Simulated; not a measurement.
**Stability checks on a candidate for TaH**

The cell was found from a structure generator's guess, not taken from experiment.

These are results of an electronic-structure code, DFT PBE, scalar-relativistic, plane waves, PAW, not measurements. Plane waves to 420 eV, a 10×16×16 mesh through Γ for the 4-atom cell and 0.10 eV Gaussian smearing; no spin polarisation.

```
CELL_PARAMETERS angstrom
4.89274 0.00000 0.00000
0.00000 1.73553 2.42997
0.00000 -1.73553 2.42997
ATOMIC_POSITIONS crystal
Ta 0.73789 0.77575 0.27575
Ta 0.26211 0.27575 0.77575
H 0.86918 0.39325 0.89325
H 0.13082 0.89325 0.39325
```

Formation energies are uncorrected and refer to the elements' standard structures at the same level (H₂ as a molecule).

**Question.** These tests were run: energy against the elements; phonons at Γ. What do they show?

**Answer.**

```tsv
test	result
energy against the elements	−0.14 eV/atom
phonons at Γ	lowest optical mode 109 cm⁻¹
```

It fails none of these tests. Whether a mixture of other phases lies lower isn't tested here. Phonons away from Γ weren't computed.

Spin–orbit coupling, which can matter for Ta, is left out. With hydrogen, zero-point motion can shift formation energies by some tens of meV/atom. The run for the phonons used a 10×16×16 k mesh and Fermi–Dirac smearing of 0.15 eV.

Wall times, where recorded: PBE single point (4 atoms), 2 s; PBE cell relaxation (4 atoms), 1.8 min; PBE phonon run, 5.7 min. They ran on one thread of Intel Xeon at 2.7 GHz. Launch command: `dft run input.yaml --threads 1 --pin off --max-ram 2560MiB --backend cpu --events-out ev --progress --plain --runs-dir out`. This isn't a like-for-like benchmark. The hosts were shared with other jobs. The program was a development build.
